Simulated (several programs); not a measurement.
Many methods on one cell: ZrSe₂ (2H monolayer)

A free-standing 2H monolayer of ZrSe₂, relaxed with r2SCAN in the unnamed code, was computed with several methods. The sheet's in-plane cell has a = 3.710 Å, b = 3.710 Å (γ = 120.0°), and its outermost atoms lie 3.35 Å apart along the normal. Zr has 6 Se at 2.72 Å; Se has 3 Zr at 2.72 Å. Spin-unpolarised throughout. Whether this structure exists isn't addressed.

```
Zr Se
1.0
     3.70959    0.00000    0.00000
    -1.85479    3.21260    0.00000
     0.00000    0.00000   31.33675
Zr Se
1 2
Direct
  0.33333 0.66667 0.28720
  0.66667 0.33333 0.34058
  0.66667 0.33333 0.23382
```
Periodic in the plane only; c spans the vacuum.

Gaps and times are for a single point on this cell. Times are rough, from shared hosts (Arm Neoverse V1). PM6 (MOPAC), PM7 (MOPAC), GFN1-xTB (tblite), GFN2-xTB (tblite) treat a cluster of cells at its zone centre, which samples few k points: where these miss a band edge, the gap comes out too large for that reason alone. Gaps from k meshes are read at a limited set of points (mesh, symmetry points, PBE's band edges), so each method's own least gap may be somewhat smaller. xTB and the PM methods were fitted mostly to molecules, and can miss a solid's gap by electronvolts. Minimal bases can be far off for gaps. Times of the plane-wave ladder aren't listed, since it ran on unlike processors and cards. GLLB-SC's gap includes the derivative discontinuity. d marks a direct gap, i an indirect one (no mark: not told apart), a dash a value that wasn't computed or didn't pass its checks.

| method | kind | gap (eV) | atoms computed | processor time |
| --- | --- | --- | --- | --- |
| GFN1-xTB (tblite) | tight binding | 0.90 | cluster | – |
| GFN2-xTB (tblite) | tight binding | 0.93 | cluster | – |
| PBE+SOC | semilocal | 0.73 i | 3 | – |
| light PBE (260 eV and a coarse mesh) | light plane-wave | 0.77 i | 3 | 5.2 s |
| PM6 (MOPAC) | semi-empirical | 3.98 | cluster | – |
| PBE/single zeta (GPAW) | small basis | 0.53 i | 3 | – |
| LDA | semilocal | 0.69 i | 3 | – |
| PM7 (MOPAC) | semi-empirical | 2.99 | cluster | – |
| PBE | semilocal | 0.78 i | 3 | – |
| HSE06 | hybrid | 1.53 i | 3 | – |
| PBE0 | hybrid | 2.22 i | 3 | – |
| Hartree-Fock | exact exchange | 7.23 i | 3 | – |
| r2SCAN | semilocal | 1.09 i | 3 | – |
| r2SCANh | hybrid | 1.62 i | 3 | – |
| GLLB-SC (GPAW) | model potential | 1.74 | 3 | – |
| HSE06+SOC | hybrid | 1.47 i | 3 | – |

Against HSE06 (1.53 eV) and with closed or daggered gaps left aside, the nearest gap at the points sampled is that of HSE06+SOC (-0.06 eV) and the farthest that of Hartree-Fock (+5.70 eV). HSE06 is only a yardstick of convenience, and nearness to it can be luck.

Only the rows marked +SOC include spin-orbit coupling.
